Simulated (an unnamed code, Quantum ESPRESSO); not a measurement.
# honeycomb GaN, layer by layer, part 4 of 7

What does each added layer of honeycomb GaN bring in screening, and what does it do to the gap?

Quantum ESPRESSO 7.5; plane-wave DFT, PBE, PseudoDojo norm-conserving pseudopotentials; geometry by the unnamed code with PAW datasets.

So far. Step 6 (Electrostatic potential, 1 layer): The slope in the vacuum is 0.100 eV/Å for an applied 0.10 V/Å, as it should be. Step 7 (Band structure, 1 layer: no field): Along this path the valence top lies at K and the conduction bottom at Γ.

**9. Relaxation with the unnamed code, 2 layers**

Level of this step: plane-wave DFT, PBE-D3(BJ), unnamed-code PAW (unnamed code).

System of this step: honeycomb GaN, 2 layers, AA' stacking. The cell holds 4 atoms: 2 N and 2 Ga. Its edges and angles: a = 3.210 Å, b = 3.210 Å, c = 20.300 Å, α = 90.0°, β = 90.0°, γ = 120.0°. It derives from GaN. Vacuum lies along c.

input.yaml reads:

```yaml
crystal:
  lattice:
    - [3.21, 0.0, 0.0]
    - [-1.605, 2.7799415461, 0.0]
    - [0.0, 0.0, 20.3]
  atoms:
    - { symbol: "N", position: [0.6666666667, 0.3333333333, 0.4187192118] }
    - { symbol: Ga, position: [0.3333333333, 0.6666666667, 0.4187192118] }
    - { symbol: "N", position: [0.3333333333, 0.6666666667, 0.5812807882] }
    - { symbol: Ga, position: [0.6666666667, 0.3333333333, 0.5812807882] }
kpoints:
  mp_grid: { grid: [12, 12, 1] }
hamiltonian:
  xc: pbe
  dispersion: d3bj
scf:
  occupations: { method: fermi_dirac, width: 0.05 }
  convergence: { dr2_threshold: 1.0e-08 }
efield:
  axis: 3
  dipole_correction: true
  ramp_position: 0.97
  ramp_width: 0.04
relax:
  f_tol: 0.01
  cell: { fix: [c, alpha, beta] }
output:
  write_potential: true
  write_density: true
  volumetric_format: npy
```

Started as:

```
$ dft run input.yaml --threads 4 --pin off --max-ram 8192MiB --backend cpu --events-out ev --progress --plain --runs-dir out
```

Numbers of over 12 decimals in the logs are rounded to 6 here.

Log:

```text
[...]
Crystal: 4 atoms, lattice volume = 181.149 Å³
Basis set: ecut = 420 eV, 3583 PW (Γ), exchange–correlation on 48×48×288 points (8 copies of the dense FFT grid, shifted against one another)
Bands: 22, of which v1, the nominal top of the filled ones, is band 18 counted from 1 (17 counted from 0)
Symmetry: 6 space group operations
k-points: 19 of 144 (time reversal used)
[...]
SCF iter   1: F=—  HF=-8335.057257 eV  |F-HF|=—  |Δ(HF+E_count)|=         —  Δρ=2.13e-3  dr2=2.83e-2  ethr=1.77e-3  p=-0.000 e·Å  D=-1.77e-4 V/Å  ΔV_dip=0.00 eV  dr2_dipole=6.38e-8  V_vac-E_F(+/−)=3.83/3.83 eV  ⟨swp⟩=6.2  Hψ=1959  notcnv=0
[...]
SCF iter   9: F=-8335.051853 eV  HF=-8335.051853 eV  |F-HF|=6.71e-10  |Δ(HF+E_count)|=   3.73e-8  Δρ=9.14e-7  dr2=1.78e-9  ethr=2.78e-11  p=-0.000 e·Å  D=-6.33e-6 V/Å  ΔV_dip=0.00 eV  dr2_dipole=2.51e-11  V_vac-E_F(+/−)=4.25/4.25 eV  ⟨swp⟩=8.1  Hψ=2777  notcnv=0
SCF 1 converged in 9 iterations: F = -8335.051853 eV  dr2 = 1.78e-9
[...]
relax step   1: F+E_penalty+E_count = -8335.05185311 eV  Δ(F+E_penalty+E_count) = +0.000e0 eV  max|allowed force component| = 2.135e-1 eV/Å  Δτ_max = 0.0000 Å  P = -0.143 GPa  Ω = 181.149 Å³  fix = [c, alpha, beta]  reactions: c -0.654 GPa  (9 SCF iters, accepted)
Crystal: 4 atoms, lattice volume = 181.259 Å³
[...]
SCF iter  10: F=-8335.142193 eV  HF=-8335.142193 eV  |F-HF|=1.82e-12  |Δ(HF+E_count)|=   3.34e-9  Δρ=5.20e-7  dr2=4.68e-10  ethr=2.78e-11  p=0.000 e·Å  D=4.25e-6 V/Å  ΔV_dip=-0.00 eV  dr2_dipole=1.81e-11  V_vac-E_F(+/−)=4.24/4.24 eV  ⟨swp⟩=7.9  Hψ=2565  notcnv=0
SCF 2 converged in 10 iterations: F = -8335.142193 eV  dr2 = 4.68e-10
relax step   2: F+E_penalty+E_count = -8335.14219273 eV  Δ(F+E_penalty+E_count) = -9.034e-2 eV  max|allowed force component| = 1.853e-1 eV/Å  Δτ_max = 0.1962 Å  P = +0.183 GPa  Ω = 181.259 Å³  energy of the carried Pulay correction = -8.155e-5 eV  fix = [c, alpha, beta]  reactions: c -0.633 GPa  (10 SCF iters, accepted)
Crystal: 4 atoms, lattice volume = 181.811 Å³
[...]
SCF iter  10: F=-8335.221442 eV  HF=-8335.221442 eV  |F-HF|=8.04e-10  |Δ(HF+E_count)|=   8.42e-9  Δρ=1.05e-6  dr2=2.40e-9  ethr=2.78e-11  p=0.000 e·Å  D=6.89e-6 V/Å  ΔV_dip=-0.00 eV  dr2_dipole=2.25e-10  V_vac-E_F(+/−)=4.14/4.14 eV  ⟨swp⟩=9.1  Hψ=2916  notcnv=0
SCF 3 converged in 10 iterations: F = -8335.221442 eV  dr2 = 2.40e-9
[...]
relax step   3: F+E_penalty+E_count = -8335.22144151 eV  Δ(F+E_penalty+E_count) = -7.925e-2 eV  max|allowed force component| = 1.372e-1 eV/Å  Δτ_max = 0.1942 Å  P = +0.958 GPa  Ω = 181.811 Å³  energy of the carried Pulay correction = -4.927e-4 eV  fix = [c, alpha, beta]  reactions: c -0.244 GPa  (10 SCF iters, accepted)
[...]
relax step   4: F+E_penalty+E_count = -8335.20980101 eV  Δ(F+E_penalty+E_count) = +1.164e-2 eV  max|allowed force component| = 3.713e-1 eV/Å  Δτ_max = 0.1968 Å  P = +0.498 GPa  Ω = 190.439 Å³  energy of the carried Pulay correction = -6.761e-3 eV  fix = [c, alpha, beta]  (10 SCF iters, rejected (line search))
[...]
relax step   5: F+E_penalty+E_count = -8335.20916019 eV  Δ(F+E_penalty+E_count) = +1.228e-2 eV  max|allowed force component| = 1.837e-1 eV/Å  Δτ_max = 0.0375 Å  P = -1.619 GPa  Ω = 190.539 Å³  energy of the carried Pulay correction = -6.832e-3 eV  fix = [c, alpha, beta]  (10 SCF iters, rejected (line search))
[...]
relax step   6: F+E_penalty+E_count = -8335.24893995 eV  Δ(F+E_penalty+E_count) = -2.750e-2 eV  max|allowed force component| = 8.866e-2 eV/Å  Δτ_max = 0.0463 Å  P = -0.034 GPa  Ω = 185.585 Å³  energy of the carried Pulay correction = -3.271e-3 eV  fix = [c, alpha, beta]  reactions: c -0.346 GPa  (8 SCF iters, accepted)
[...]
relax step   7: F+E_penalty+E_count = -8335.25683389 eV  Δ(F+E_penalty+E_count) = -7.894e-3 eV  max|allowed force component| = 6.462e-2 eV/Å  Δτ_max = 0.0580 Å  P = -0.033 GPa  Ω = 187.498 Å³  energy of the carried Pulay correction = -4.658e-3 eV  fix = [c, alpha, beta]  reactions: c -0.041 GPa  (9 SCF iters, accepted)
[...]
relax step   8: F+E_penalty+E_count = -8335.25761193 eV  Δ(F+E_penalty+E_count) = -7.780e-4 eV  max|allowed force component| = 9.386e-3 eV/Å  Δτ_max = 0.0104 Å  P = -0.010 GPa  Ω = 187.532 Å³  energy of the carried Pulay correction = -4.682e-3 eV  fix = [c, alpha, beta]  reactions: c -0.024 GPa  (8 SCF iters, accepted)
[...]
SCF iter   6: F=-8335.262999 eV  HF=-8335.262999 eV  |F-HF|=4.65e-7  |Δ(HF+E_count)|=   1.81e-6  Δρ=8.70e-7  dr2=1.03e-9  ethr=2.78e-11  p=0.000 e·Å  D=3.50e-6 V/Å  ΔV_dip=-0.00 eV  dr2_dipole=9.57e-11  V_vac-E_F(+/−)=4.24/4.24 eV  ⟨swp⟩=9.9  Hψ=3540  notcnv=0
SCF 9 converged in 6 iterations: F = -8335.262999 eV  dr2 = 1.03e-9
relax step   9: F+E_penalty+E_count = -8335.26299929 eV  Δ(F+E_penalty+E_count) = -5.387e-3 eV  max|allowed force component| = 9.308e-3 eV/Å  Δτ_max = 0.0000 Å  P = +0.030 GPa  Ω = 187.532 Å³  fix = [c, alpha, beta]  reactions: c +0.008 GPa  stress off target by 4.13e-2 GPa on what of the cell is left free  SCF on the basis re-selected at this cell (its energy is not comparable with the rows above)  (6 SCF iters)
[...]
SCF converged after 6 iterations
Free energy (F): -8335.262999 eV
[...]
Internal energy: -8335.262999 eV  (E = F + TS)
E sigma→0 (E₀):  -8335.262999 eV
Fermi energy:    -0.615787 eV
Dipole field:    D = -0.000010 V/Å  (p = -0.000010 e·Å, saw-weighted, corrected)
Work function:   Φ+ = 4.2432 eV   Φ− = 4.2430 eV
[...]
--- Forces (eV/Å), atoms counted from 1 ---
  atom   1  N     -0.00000000    -0.00000000     0.00334272
  atom   2  Ga     0.00000000     0.00000000    -0.00930498
  atom   3  N      0.00000000     0.00000000    -0.00332373
  atom   4  Ga    -0.00000000    -0.00000000     0.00929736
  max |Σ_I F_I| component: 1.14e-5 eV/Å
--- Stress (GPa, compression-positive) ---
        0.041266       0.000000      -0.000000
        0.000000       0.041266      -0.000000
       -0.000000      -0.000000       0.007899
  P = ⅓ Tr σ = 0.0301 GPa (0.301 kbar)
--- Band table (eV; the first three rows and the last of 19) ---
  k-point 0: bands = [... 14 lower, -2.6369, -2.6369, -2.0558, -2.0558, 0.3328, 1.9274, 3.0854, 3.3359]
  k-point 1: bands = [... 14 lower, -2.7918, -2.6444, -2.3385, -2.1666, 0.8312, 2.1978, 3.2512, 3.4779]
  k-point 2: bands = [... 14 lower, -3.7184, -3.1812, -2.4625, -2.1047, 1.6946, 2.6169, 3.7276, 3.8953]
  k-point 18: bands = [... 14 lower, -6.7534, -5.3961, -2.4060, -2.4060, 4.3290, 4.3290, 6.0463, 6.1669]
--- Relaxed structure (8 steps of the walk, 6 accepted, 1 SCFs on fresh bases) ---
[...]
cell:  # Å, volume = 187.5322 Å³
    - [3.266063, 0, 0]
    - [-1.633032, 2.82849362546, 0]
    - [0, 0, 20.3]
  atoms:
    - { symbol: N, position: [0.666667, 0.333333, 0.439694] }
    - { symbol: Ga, position: [0.333333, 0.666667, 0.443280] }
    - { symbol: N, position: [0.333333, 0.666667, 0.560306] }
    - { symbol: Ga, position: [0.666667, 0.333333, 0.556720] }
```

Run time: 19 s. Hardware: 4 threads of Arm Neoverse V1, shared host; peak memory 0.48 GiB; 72 s of CPU time.

Step by step:

```
step  energy less that of the first step (eV)  largest force component (eV/Å)  pressure (GPa)  volume (Å³)
   1                                   0.0000                          0.2135           -0.14       181.15
   2                                  -0.0903                          0.1853            0.18       181.26
   3                                  -0.1696                          0.1372            0.96       181.81
   4                                  -0.1579                          0.3713            0.50       190.44
   5                                  -0.1573                          0.1837           -1.62       190.54
   6                                  -0.1971                          0.0887           -0.03       185.59
   7                                  -0.2050                          0.0646           -0.03       187.50
   8                                  -0.2058                          0.0094           -0.01       187.53
  9*                                  -0.2111                          0.0093            0.03       187.53
```

Relaxation steps marked * repeat the geometry before them on a plane-wave basis chosen anew for their cell, so energy and pressure can jump there. Relaxation steps 4, 5 were tried and not accepted.

Forces are held to the 6 operations that the run works with; a distortion that breaks them can't arise in this run.

```
cell as run  before  after  change
      a (Å)   3.210  3.266  +1.7 %
      b (Å)   3.210  3.266  +1.7 %
```

The atoms that moved most (Å, along periodic axes as changes of fractional coordinates times the final cell, across vacuum about the mean position):

```
atom     dx     dy      dz  length
 Ga4  0.000  0.000  -0.499   0.499
 Ga2  0.000  0.000   0.499   0.499
  N1  0.000  0.000   0.426   0.426
  N3  0.000  0.000  -0.426   0.426
```

Final coordinates:

```xyz
4
Lattice="3.2661 0.0000 0.0000 -1.6330 2.8285 0.0000 0.0000 0.0000 20.3000" Properties=species:S:1:pos:R:3
N     1.6330    0.9428    8.9258
Ga    0.0000    1.8857    8.9986
N     0.0000    1.8857   11.3742
Ga    1.6330    0.9428   11.3014
```

Read from the output:

- free energy: -8335.2630 eV
- Fermi energy: -0.6158 eV
- gap by band count: 2.055 eV
- dipole along the normal: -1.05e-5 e·Å
- vacuum level at the upper face over a Fermi level inside the gap: 4.243 eV
- vacuum level at the lower face over a Fermi level inside the gap: 4.243 eV

**10. SCF with pw.x, 2 layers: no field**

Level of this step: plane-wave DFT, PBE, PseudoDojo norm-conserving pseudopotentials (Quantum ESPRESSO 7.5).

n2.f0.in reads:

```
&control
  prefix = 'n2.f0'
  outdir = './out'
  pseudo_dir = './pseudo'
  calculation = 'scf'
  tprnfor = .true.
  tefield = .true.
  dipfield = .true.
/
&system
  ibrav = 0
  nat = 4
  ntyp = 2
  ecutwfc = 72
  ecutrho = 288
  occupations = 'smearing'
  smearing = 'fd'
  degauss = 0.004
  edir = 3
  emaxpos = 0.97
  eopreg = 0.04
  eamp = 0.0
  nbnd = 22
/
&electrons
  conv_thr = 1e-09
  mixing_beta = 0.4
  electron_maxstep = 120
  mixing_mode = 'plain'
/
ATOMIC_SPECIES
  N   14.0070  N.dojo-sr-pbe-0.4.1-standard.upf
  Ga  69.7230  Ga.dojo-sr-pbe-0.4.1-standard.upf
CELL_PARAMETERS angstrom
  3.26606311212094 -0.00000000000000 0.00000000000000
  -1.63303155606047 2.82849362546000 -0.00000000000000
  0.00000000000000 0.00000000000000 20.30000000000000
ATOMIC_POSITIONS crystal
  N   0.666666666667 0.333333333333 0.439693754988
  Ga  0.333333333333 0.666666666667 0.443279977552
  N   0.333333333333 0.666666666667 0.560306364985
  Ga  0.666666666667 0.333333333333 0.556719902475
K_POINTS automatic
  12 12 1 0 0 0
```

Started as:

```
$ OMP_NUM_THREADS=1 mpirun -n 4 pw.x -nk 4 -in n2.f0.in > n2.f0.out
```

Log:

```text
[banner, memory and clock lines left out]
Program PWSCF v.7.5 starts
[...]
number of electrons       =        36.00
     number of Kohn-Sham states=           22
     kinetic-energy cutoff     =      72.0000  Ry
     charge density cutoff     =     288.0000  Ry
[...]
number of k points=    74  Fermi-Dirac smearing, width (Ry)=  0.0040
[...]
Dense  grid:   104463 G-vectors     FFT dimensions: (  36,  36, 216)
[...]
negative rho (up, down):  7.226E-05 0.000E+00
[...]
Starting wfcs are   26 randomized atomic wfcs
[...]
negative rho (up, down):  2.925E-05 0.000E+00
[...]
estimated scf accuracy    <       1.27759957 Ry
[...]
negative rho (up, down):  1.646E-05 0.000E+00
[...]
estimated scf accuracy    <       0.06701101 Ry
[...]
negative rho (up, down):  1.958E-06 0.000E+00
[...]
estimated scf accuracy    <       0.01227673 Ry
[...]
estimated scf accuracy    <       0.00221529 Ry
[...]
negative rho (up, down):  4.604E-08 0.000E+00
[...]
estimated scf accuracy    <       0.00057456 Ry
[...]
estimated scf accuracy    <       0.00003178 Ry
[...]
estimated scf accuracy    <       0.00000338 Ry
[...]
estimated scf accuracy    <       0.00000092 Ry
[...]
estimated scf accuracy    <       0.00000011 Ry
[...]
estimated scf accuracy    <          6.7E-09 Ry
[...]
Total length         36.8270 bohr
[...]
estimated scf accuracy    <          1.8E-09 Ry
[...]
Computed dipole along edir(3) :
        Dipole               -0.0000 Ry au,         -0.0000 Debye
        Dipole field         -0.0000 Ry au,
        Potential amp.        0.0000 Ry
        Total length         36.8270 bohr
[...]
the Fermi energy is    -0.3654 ev
!    total energy              =    -347.43275244 Ry
     estimated scf accuracy    <          4.4E-10 Ry
     smearing contrib. (-TS)   =      -0.00000000 Ry
     internal energy E=F+TS    =    -347.43275244 Ry
[...]
one-electron contribution =   -2069.99428725 Ry
     hartree contribution      =    1053.76558878 Ry
     xc contribution           =     -96.14382175 Ry
     ewald contribution        =     764.93976779 Ry
     electric field correction =       0.00000000 Ry
     convergence has been achieved in  12 iterations
[...]
Total force =     0.004669     Total SCF correction =     0.000014
[...]
```

This step gave:

```
free energy                          : -4727.0634 eV
Fermi energy                         : -0.3654 eV
dipole along the normal              : 0 e·Å
valence top, on the run's zero       : -1.493 eV
conduction bottom, on the run's zero : 0.5866 eV
gap by band count                    : 2.080 eV
```

**11. Electrostatic potential, 2 layers**

n2.f0.pot.in reads:

```
&inputpp
  prefix = 'n2.f0'
  outdir = './out'
  filplot = 'n2.f0.pot.dat'
  plot_num = 11
/
```

Started as:

```
$ OMP_NUM_THREADS=1 mpirun -n 4 pp.x -in n2.f0.pot.in > n2.f0.pot.out
```

Numbers from this step:

```
slope of the potential above                                          : 4.66e-5 eV/Å
upper vacuum line continued to the top atoms, over the valence top    : 5.354 eV
slope of the potential below                                          : -4.09e-5 eV/Å
lower vacuum line continued to the bottom atoms, over the valence top : 5.354 eV
vacuum level at the upper face over the valence top of the mesh       : 5.354 eV
vacuum level at the lower face over the valence top of the mesh       : 5.354 eV
```

**12. SCF with pw.x, 2 layers: field 0.1 V/Å**

n2.f1.in is the input of step 10 with these lines changed:

```diff
@@ -1,3 +1,3 @@
 &control
-  prefix = 'n2.f0'
+  prefix = 'n2.f1'
   outdir = './out'
@@ -21,3 +21,3 @@
   eopreg = 0.04
-  eamp = 0.0
+  eamp = 0.00194469
   nbnd = 22
@@ -29,2 +29,3 @@
   mixing_mode = 'plain'
+  startingpot = 'file'
 /
```

Started as:

```
$ cp -r out/n2.f0.save out/n2.f1.save
$ OMP_NUM_THREADS=1 mpirun -n 4 pw.x -nk 4 -in n2.f1.in > n2.f1.out
```

Log:

```text
[banner, memory and clock lines left out]
Program PWSCF v.7.5 starts
[...]
number of electrons       =        36.00
     number of Kohn-Sham states=           22
     kinetic-energy cutoff     =      72.0000  Ry
     charge density cutoff     =     288.0000  Ry
[...]
number of k points=    74  Fermi-Dirac smearing, width (Ry)=  0.0040
[...]
Dense  grid:   104463 G-vectors     FFT dimensions: (  36,  36, 216)
     The initial density is read from file :
[...]
Starting wfcs are   26 randomized atomic wfcs
[...]
estimated scf accuracy    <       0.00185415 Ry
[...]
estimated scf accuracy    <       0.00281242 Ry
[...]
estimated scf accuracy    <       0.00000221 Ry
[...]
estimated scf accuracy    <       0.00000187 Ry
[...]
estimated scf accuracy    <       0.00000035 Ry
[...]
estimated scf accuracy    <          9.4E-09 Ry
[...]
estimated scf accuracy    <       0.00000001 Ry
[...]
Computed dipole along edir(3) :
        Dipole                0.0443 Ry au,          0.1126 Debye
        Dipole field          0.0004 Ry au,
        E field amplitude [Ha a.u.]:  1.9447E-03
        Potential amp.        0.1108 Ry
        Total length         36.8270 bohr
[...]
the Fermi energy is    -0.3479 ev
!    total energy              =    -347.43283867 Ry
     estimated scf accuracy    <          2.5E-10 Ry
     smearing contrib. (-TS)   =      -0.00000000 Ry
     internal energy E=F+TS    =    -347.43283867 Ry
[...]
one-electron contribution =   -2069.99257136 Ry
     hartree contribution      =    1053.76389260 Ry
     xc contribution           =     -96.14377487 Ry
     ewald contribution        =     764.93976779 Ry
     electric field correction =      -0.00015283 Ry
     convergence has been achieved in   8 iterations
[...]
Total force =     0.005606     Total SCF correction =     0.000069
[...]
```

Numbers from this step:

| Quantity | Value |
| --- | --- |
| free energy | -4727.0646 eV |
| Fermi energy | -0.3479 eV |
| dipole along the normal | 0.02344 e·Å |
| valence top, on the run's zero | -1.478 eV |
| conduction bottom, on the run's zero | 0.6005 eV |
| gap by band count | 2.079 eV |

**13. Electrostatic potential, 2 layers**

n2.f1.pot.in reads:

```
&inputpp
  prefix = 'n2.f1'
  outdir = './out'
  filplot = 'n2.f1.pot.dat'
  plot_num = 11
/
```

Started as:

```
$ OMP_NUM_THREADS=1 mpirun -n 4 pp.x -in n2.f1.pot.in > n2.f1.pot.out
```

Numbers from this step:

```
slope of the potential above                                          : 0.1000 eV/Å
upper vacuum line continued to the top atoms, over the valence top    : 5.248 eV
slope of the potential below                                          : 0.09995 eV/Å
lower vacuum line continued to the bottom atoms, over the valence top : 5.462 eV
```

The slope in the vacuum is 0.100 eV/Å for an applied 0.10 V/Å, as it should be.

(Part 4 of 7 ends here.)

[Logs are printed without paths, hosts, clocks, repeated set-up lines and the standing remarks that a program may print on its own settings, such as how far it seeks lower states.]

[Hosts, paths, dates, database ids (printed as entryN), source tags and the programs' standing remarks are cut or masked in the printed files.]

[Maps of the electrostatic potential energy from the unnamed code leave out the sawtooth potential of an applied field or a dipole correction, so their vacuum need not be flat; planar profiles and work functions include it.]
